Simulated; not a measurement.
GeF2 as a 2H monolayer was relaxed with 5 functionals in a plane-wave code, cell and atoms free, the symmetry of the start kept (meshes: PBE 12×12×1, r2SCAN 12×12×1, PBEsol 12×12×1, LDA 12×12×1, HSE06 6×6×1). The cell comes from a prototype generator: it can be a known phase or a hypothetical one. Spin polarisation is off.

The LDA result:
```xyz
3
Lattice="3.2716 0.0000 0.0000 -1.6358 2.8333 0.0000 0.0000 0.0000 28.0264" Properties=species:S:1:pos:R:3 pbc="T T F"
Ge    0.0000    1.8889    9.0000
F     1.6358    0.9444   10.2136
F     1.6358    0.9444    7.7864
```
Periodic in the plane only; c spans the vacuum.

The sheet's in-plane cell has a = 3.272 Å, b = 3.272 Å (γ = 120.0°), and its outermost atoms lie 2.43 Å apart along the normal. Ge is surrounded by 6 F at 2.25 Å; F is surrounded by 3 Ge at 2.25 Å.

Q: How does the cell change with r2SCAN?

A: a = 3.332 Å; the area differs by +3.7 % from LDA's. Ge has 6 F at 2.28 Å; F has 3 Ge at 2.28 Å.

Q: How does the cell change with PBEsol?

A: a = 3.311 Å; the area differs by +2.4 % from LDA's. Ge is surrounded by 6 F at 2.27 Å; F is surrounded by 3 Ge at 2.27 Å.

Q: Held at the r2SCAN cell, what mean stress do LDA and PBE find, and does its sign point to their own minimum?

A: Yes. LDA -1.88 N/m, and its relaxed area is -3.6 % from r2SCAN's; PBE +1.24 N/m, and its relaxed area is +2.4 % from r2SCAN's. Compression counts positive, so a positive stress asks for a larger cell.

Cost: 7 timed runs behind this (inputs of 3 atoms) took 4.8 s to 2.5 min of wall time each (median 21 s), on 2 threads of AMD EPYC 7R13 (Zen 3), plus one NVIDIA H100 GPU for 5 of the runs. Of these: LDA single point, 4.8 s on 2 threads; HSE06 relaxation, 2.5 min on one NVIDIA H100 GPU, with 2 threads. Each time covers all that its run computed. The hosts were shared with other jobs. The program was a development build.
